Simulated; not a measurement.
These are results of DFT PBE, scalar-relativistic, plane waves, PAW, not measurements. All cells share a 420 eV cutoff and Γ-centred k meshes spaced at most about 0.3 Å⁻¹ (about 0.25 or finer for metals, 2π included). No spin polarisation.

All energies are static (0 K, no zero-point motion).

Two forms of NaS3 were relaxed alike.

A.

```yaml
crystal:
  lattice:
    - [5.26843, 0.00000, 0.00000]
    - [-2.63421, 4.56259, 0.00000]
    - [0.00000, 0.00000, 3.59124]
  atoms:
    - { symbol: Na, position: [0.00000, 0.00000, 0.50000] }
    - { symbol: S, position: [0.50000, 0.00000, 0.50000] }
    - { symbol: S, position: [0.00000, 0.50000, 0.50000] }
    - { symbol: S, position: [0.50000, 0.50000, 0.50000] }
```

B.

```yaml
crystal:
  lattice:
    - [4.12856, 0.00000, 0.00000]
    - [0.00000, 4.12856, 0.00000]
    - [0.00000, 0.00000, 4.12856]
  atoms:
    - { symbol: Na, position: [0.00000, 0.00000, 0.00000] }
    - { symbol: S, position: [0.00000, 0.50000, 0.50000] }
    - { symbol: S, position: [0.50000, 0.00000, 0.50000] }
    - { symbol: S, position: [0.50000, 0.50000, 0.00000] }
```

Task: Which is lower in energy, and by how much?

Result: A is lower, by 67 meV/atom. A has space group P6/mmm (No. 191), 21.6 Å³/atom and no gap on its mesh; B has space group Pm-3m (No. 221), 17.6 Å³/atom and no gap. Counting S atoms around Na (those within 1.25 times the shortest such distance or 1.15 times the sum of covalent radii), A has Na 6 and B has Na 12. The lower one is the more open, so pressure narrows the difference. Even the lower one lies +0.23 eV/atom against the reference forms of the elements (uncorrected), so neither is stable at this level. Both come from invented guesses. The lowest form computed isn't among them: it has space group P6_3/mmc (No. 194), 26.4 Å³/atom and lies 37 meV/atom below the best shown.

In P6/mmm, Pm-3m an odd number of electrons in the primitive cell allows no gap without spin; a larger cell or a magnetic state could open one. Cells relaxed within their symmetry can be saddle points. Some structure types and database cells were kept out of the candidates from the start, so a known form may be missing.
